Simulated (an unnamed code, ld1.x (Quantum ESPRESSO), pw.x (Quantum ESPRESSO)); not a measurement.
# niobium (Nb): does the PAW potential hold in the solid?

```json
{
 "Element": "niobium",
 "Generator": "ld1.x (Quantum ESPRESSO) 7.5",
 "Type": "PAW",
 "Functional": "PBE",
 "Relativity": "scalar-relativistic",
 "Frozen core": "[Ar] 3d10",
 "Valence charge": "13",
 "Reference configuration": "4s2 4p6 4d3.5 5s0 5p0 (charge +1.5)",
 "Partial waves": "4s (bound): rcut 1.55, rcutus 1.70 bohr; 5s (bound, empty): rcut 1.55, rcutus 1.70 bohr; 4p (bound): rcut 1.70, rcutus 1.85 bohr; 5p (bound, empty): rcut 1.70, rcutus 1.85 bohr; 4d (bound): rcut 1.65, rcutus 1.80 bohr; 4d channel at 2.05 Ry: rcut 1.65, rcutus 1.80 bohr",
 "Local potential": "all-electron potential smoothed inside 1.35 bohr (lloc = -1)",
 "Core correction": "Bessel-smoothed model core, default radius (core density twice the valence density)",
 "Augmentation charge": "PSQ, inside the norm-conserving radii"
}
```

Crystal test: diamond Nb in pw.x 7.5, no spin, 8³ k-points, Fermi–Dirac smearing 0.01 Ry, cutoffs 60/480 Ry. The reference is all-electron LAPW (unnamed code) with the same functional, mesh and smearing; V0 and B0 come from Birch–Murnaghan fits to the pressures at five volumes. Errors are pseudo minus all-electron; Δ is the rms difference of the E(V) curves that follow from these fits, minima aligned, over ±6 % about the mean V0. Mesh and smearing are coarse, so the numbers serve the comparison and aren't converged zero-temperature values; the lattice is a test structure that the element need not adopt.

| V (Å³/atom) | P all-electron (GPa) | P pseudo (GPa) |
| --- | --- | --- |
| 24.643 | 3.74 | 3.99 |
| 25.291 | 1.78 | 2.04 |
| 25.940 | 0.06 | 0.30 |
| 26.588 | -1.47 | -1.22 |
| 27.237 | -2.80 | -2.55 |

All-electron: a0 = 5.922 Å (V0 = 25.96 Å³/atom), B0 = 64.5 GPa.

Pseudopotential: mean pressure error (GPa): +0.25; a0 (Å): 5.930; a0 error (%): +0.13; B0 error (%): -1.5; Δ (meV/atom): 1.4.

At the middle volume, how do free energy and pressure move when the wave cutoff is lowered (ecutrho held at 480 Ry)?

```
cutoff (Ry)  shift of F (meV/atom)  shift of P (GPa)
         27                 +175.4             -4.83
         36                  +38.0             -0.52
         48                   +7.4             -0.11
```

The run at the middle volume (29 k-points, 18 iterations) took about 74 s on one core of a shared host (Neoverse-V1, 32 threads, 247 GiB, load 21).
